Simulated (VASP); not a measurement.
Here is a VASP 6.6.1 calculation.

INCAR

```
SYSTEM = AlAs
  ALGO = Normal
  EDIFF = 1E-6
  ENCUT = 520
  GGA = PE
  GGA_COMPAT = .FALSE.
  ISIF = 2
  ISMEAR = 0
  KPAR = 4
  LASPH = .TRUE.
  LCHARG = .FALSE.
  LORBIT = 11
  LREAL = .FALSE.
  LSORBIT = .TRUE.
  LWAVE = .FALSE.
  MAGMOM = 0 0 0 0 0 0 0 0 0 0 0 0
  NBANDS = 30
  NELM = 60
  PREC = Accurate
  SIGMA = 0.02
```

KPOINTS

```
k-points
0
G
  8 6 8
  0 0 0
```

Contents of POSCAR:

```
AlAs                                    
1.0
    4.0133978000      0.0000000000      0.0000000000
    0.0000000000      5.6758016000      0.0000000000
    0.0000000000      0.0000000000      4.1519070557
  Al              As            
     2     2
Direct
     1.0000000000000000    1.0000000000000000    0.0000000000000000
     0.5000000000000000    0.5000000000000000    0.5000000000000000
     0.0000000000000000    0.2500000000000000    0.5000000000000000
     0.5000000000000000    0.7500000000000000    1.0000000000000000
```

File KPOINTS_OPT:

```
path GXMGZRAZ,XR,MA
15
line-mode
reciprocal
 0.0000000000  0.0000000000  0.0000000000  G
 0.0000000000  0.0000000000 -0.5000000000  X

 0.0000000000  0.0000000000 -0.5000000000  X
-0.5000000000  0.0000000000 -0.5000000000  M

-0.5000000000  0.0000000000 -0.5000000000  M
 0.0000000000  0.0000000000  0.0000000000  G

 0.0000000000  0.0000000000  0.0000000000  G
 0.0000000000 -0.5000000000  0.0000000000  Z

 0.0000000000 -0.5000000000  0.0000000000  Z
 0.0000000000 -0.5000000000 -0.5000000000  R

 0.0000000000 -0.5000000000 -0.5000000000  R
-0.5000000000 -0.5000000000 -0.5000000000  A

-0.5000000000 -0.5000000000 -0.5000000000  A
 0.0000000000 -0.5000000000  0.0000000000  Z

 0.0000000000  0.0000000000 -0.5000000000  X
 0.0000000000 -0.5000000000 -0.5000000000  R

-0.5000000000  0.0000000000 -0.5000000000  M
-0.5000000000 -0.5000000000 -0.5000000000  A
```

Potentials or basis: VASP PAW PBE potentials, release 64 (Al, As).

Launch:

```bash
$ cat potpaw_PBE.64/Al/POTCAR potpaw_PBE.64/As/POTCAR > POTCAR
$ mpirun -np 4 vasp_ncl > vasp.out
```

Problem. Estimate the net moment.

Solution. 0.00 μB per cell.

Problem. What does it give for the largest force?

Solution. 0.237 eV/Å.

Moments on the atoms (μB; x, y, z):
```
Al  0.00 0.00 0.00
Al  0.00 0.00 0.00
As  0.00 0.00 0.00
As  0.00 0.00 0.00
```

The PBE band structure with spin-orbit coupling behind this (4 atoms in its input) needed 2.8 min on 4 MPI ranks of Intel Xeon 6975P-C (Granite Rapids). The host was shared with other jobs, which can slow a run.
